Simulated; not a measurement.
# TiB$_{2}$: a prediction, then the measurements

Level of theory: DFT PBE, scalar-relativistic, plane waves, PAW.

Settings: cutoff 420 eV, Γ-centred mesh 12×12×12 on the computed 3-atom cell, Gaussian smearing of 0.10 eV; no spin polarisation.

Relaxed structure:

```xyz
3
Lattice="3.0317 0.0000 0.0000 -1.5159 2.6256 0.0000 0.0000 0.0000 3.2244" Properties=species:S:1:pos:R:3 pbc="T T T"
Ti    0.0000    0.0000    0.0000
B     0.0000    1.7504    1.6122
B     1.5159    0.8752    1.6122
```

```json
{
  "Space group": "P6/mmm (No. 191)",
  "Volume per atom": "8.56 Å³",
  "Formation energy from the elements' standard states (uncorrected)": "-1.067 eV/atom",
  "Kohn–Sham band gap": "none (metal)",
  "Density of states at the Fermi level": "0.3 states/eV per cell",
  "Orbital (Löwdin) character within 0.5 eV of the Fermi level": "Ti 3d 83 %, B 2p 15 %",
  "Bulk modulus": "250 GPa",
  "Its pressure derivative": "3.9",
  "Bader charge by site (e)": "Ti (1 in the cell) 1.45, B (2 in the cell) -0.73"
}
```

**Against measurements.**

Measured lattice constant a of TiB2: 3.026 Å (a printed reference work (data compilation)). This calculation gives 3.032 Å (+0.2 %). Against the measured lattice constant c of TiB2, 3.213 Å (a printed reference work (data compilation)), the calculated 3.224 Å is off by +0.4 %. The calculation is for 0 K without zero-point motion.

The cell was reached from a generator's guess, though it ends in a space group that the part of the Crystallography Open Database at hand lists for this formula. Löwdin shares on free-atom orbitals overweight diffuse shells.

Wall times with 3 atoms in the input, where recorded: PBE cell relaxation (2 runs), 3.2 to 13 s each; PBE single point, 24 s. They ran on one thread of Arm Neoverse V1. Launch command: `dft run input.yaml --threads 1 --pin off --max-ram 2560MiB --backend cpu --events-out ev --progress --plain --runs-dir out`. This isn't a like-for-like benchmark. The hosts were shared, so the times are rough. The program was a development build.
